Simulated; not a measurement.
Structure: a free-standing GaSe-type monolayer of GaSe, at its r2SCAN minimum. The sheet's in-plane cell has a = 3.769 Å, b = 3.769 Å (γ = 120.0°), and its outermost atoms lie 4.75 Å apart along the normal. Around Ga lie 1 Ga at 2.44 Å and 3 Se at 2.46 Å; around Se lie 3 Ga at 2.46 Å.

```xyz
4
Lattice="3.7691 0.0000 0.0000 -1.8846 3.2642 0.0000 0.0000 0.0000 32.6337" Properties=species:S:1:pos:R:3 pbc="T T F"
Ga    0.0000    2.1761   12.2192
Ga    0.0000    2.1761    9.7808
Se    1.8846    1.0881   13.3733
Se    1.8846    1.0881    8.6267
```
The sheet repeats along a and b alone.

5 runs of a PAW code on this cell differ in the functional (and in the settings that go with it). Levels are in eV from each run's valence top; v1 is the last filled band, c1 the first empty one.

Run A, mean stress -2.0 N/m (compression positive):
```tsv
point	v2	v1	c1	c2
Γ	-0.52	-0.13	1.79	2.76
M	-1.73	-1.34	2.13	2.23
K	-1.59	-1.42	2.52	3.30
```

Run B, mean stress +1.8 N/m (compression positive):
```tsv
point	v2	v1	c1	c2
Γ	-0.53	-0.11	1.97	2.92
M	-1.74	-1.33	2.27	2.33
K	-1.57	-1.44	2.60	3.42
```

Run C, mean stress +0.2 N/m (compression positive):
```tsv
point	v2	v1	c1	c2
Γ	-0.59	-0.09	2.89	3.83
M	-1.92	-1.42	3.02	3.14
K	-1.69	-1.63	3.25	4.40
```

Run D, mean stress 0.0 N/m (compression positive):
```tsv
point	v2	v1	c1	c2
Γ	-0.58	-0.09	2.47	3.44
M	-1.81	-1.37	2.63	2.65
K	-1.65	-1.52	2.85	3.82
```

Run E, mean stress +0.1 N/m (compression positive):
```tsv
point	v2	v1	c1	c2
Γ	-0.58	-0.10	3.55	4.51
M	-1.92	-1.44	3.71	3.83
K	-1.71	-1.64	3.95	5.11
```

**Question.** Match the runs to LDA, PBE, r2SCAN, HSE06, PBE0.

**Answer.** A is LDA, B is PBE, C is HSE06, D is r2SCAN, E is PBE0. In order of the gap: LDA 1.79, PBE 1.97, r2SCAN 2.47, HSE06 2.89, PBE0 3.55 eV.

These are computed values for a spin-unpolarised cell that may be hypothetical; none is a measurement.

The runs are scalar-relativistic, without spin-orbit coupling.

The program warns that its thresholds are loose for a hybrid's stress.

The meshes of the hybrids are coarse, so their gaps aren't converged to the digits shown.
